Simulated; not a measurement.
**Calculated field gradients at the nuclei for InP3 at a changed volume**

The cell is a structure deposited in the COD, relaxed with PBE at fixed cell and then changed (volume scaled by 1.04, ions relaxed).

Space group R-3m:H (No. 166); a = 7.5470, c = 10.0151 Å, γ = 120.00°.

| site | Wyckoff | site symmetry | x | y | z |
| --- | --- | --- | --- | --- | --- |
| In | 6c | 3m | 0.0000 | 0.0000 | 0.2740 |
| P | 18h | .m | 0.1853 | 0.8147 | 0.6122 |

One atom of each set is listed; the run and its k-mesh use a cell of 8 atoms with edges of 5.49, 5.49, 5.49 Å.

Method: Kohn–Sham DFT, PBE, plane waves and PAW, scalar-relativistic, 420 eV cutoff, Γ-centred 9×9×9 k-points, Fermi–Dirac smearing 0.05 eV.

C_Q = eQV_zz/h, which is 24.18 MHz for Q = 1 b and V_zz = 10²¹ V/m²; η = (V_xx − V_yy)/V_zz.

¹¹³In: I = 9/2, Q = 761.0 mb. Quadrupole moments are those of Pyykkö's year-2017 table.

```csv
site,atoms,first shell,"V_xx, V_yy, V_zz (10²¹ V/m²)",η,C_Q (MHz)
In,2,6 P at 2.68–2.93 Å,"-2.71, -2.71, 5.42",0.00,99.7
P,6,"2 P at 2.22 Å, 1 In at 2.68 Å; also 1 In at 2.93 Å","0.14, 4.50, -4.64",0.94,–
```

An axis of threefold or higher order runs through In, so V_zz lies along it and η is zero. The structure holds P–P bonds (2.22 Å).

P has no stable isotope with a ground-state quadrupole moment in the table, so no C_Q is given.

The run finds no gap above 0.1 eV (a metal, or nearly one), so the gradients can move by 10 % or more with the k-mesh. Without spin–orbit coupling (the program notes it for In) the gradients can shift by some per cent, and by up to a factor of two, as the program warns. Where η is near 1 the sign of V_zz means little.

The relaxation (4 steps) took 60 s of wall time (59 s of CPU time) and 0.78 GiB at its peak, on 1 thread of Intel Xeon Platinum 8488C (Sapphire Rapids) (x86_64; 16 cores open to the job, memory cap 3.0 GiB, no GPU), a shared host with a load of 0.2 a core.
